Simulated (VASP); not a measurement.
# CsI: single point with r2SCAN

CsI:

```xyz
4
Lattice="5.0751 0.0000 0.0000 -2.5375 4.3951 0.0000 0.0000 0.0000 8.9461" Properties=species:S:1:pos:R:3 pbc="T T T"
Cs    0.0000    0.0000    0.0000
Cs    0.0000    0.0000    4.4731
I     0.0000    2.9301    2.2365
I     2.5375    1.4650    6.7096
```

The cell was built by a generator and needn't be a form met in nature.

The cell isn't the ideal one: hydrostatic strain -5.4%.

* Program: VASP 6.6.1
* Task: single point
* Functional: r2SCAN
* Potentials or basis: VASP PAW PBE potentials, release 64 (Cs_sv, I)
* Cutoff: 520 eV
* k mesh: 6 × 6 × 4
* Occupations: gaussian, width 0.01 eV
* Spin: no spin polarisation
* Dipole correction: no
* Further INCAR settings: ALGO = Normal; EDIFF = 1e-07; NBANDS = 24

* Pressure: 2.5 GPa
* Band gap on the k mesh: 4.74 eV, direct

Stress tensor (GPa, compression positive):
```
2.39 0.00 0.00
0.00 2.39 0.00
0.00 0.00 2.73
```

Levels at points of the mesh, in eV from the valence-band top:
```
           k point  band 12  band 13  band 14  band 15  band 16  band 17  band 18  band 19  band 20  band 21
(0.00, 0.00, 0.00)    -0.43    -0.43    -0.09     0.00     0.00     4.74     5.22     6.33     6.33     6.48
(0.50, 0.00, 0.00)    -0.70    -0.52    -0.32    -0.17    -0.08     4.84     5.99     6.92     7.25     7.67
(0.00, 0.00, 0.50)    -0.64    -0.23    -0.23    -0.23    -0.23     5.95     5.95     6.05     6.05     6.86
(0.50, 0.00, 0.50)    -0.72    -0.41    -0.41    -0.30    -0.30     5.50     5.50     6.81     6.81     8.27
```

It took 6.5 min on 1 thread of Intel(R) Xeon(R) Platinum 8488C (Sapphire Rapids), on a shared host, peak memory 0.42 GiB.

Caveat: the PAW data sets were made with another functional, which shifts forces and pressure a little; spin-orbit coupling is left out, which moves the levels of the heavy elements. A k mesh can miss the band edges.
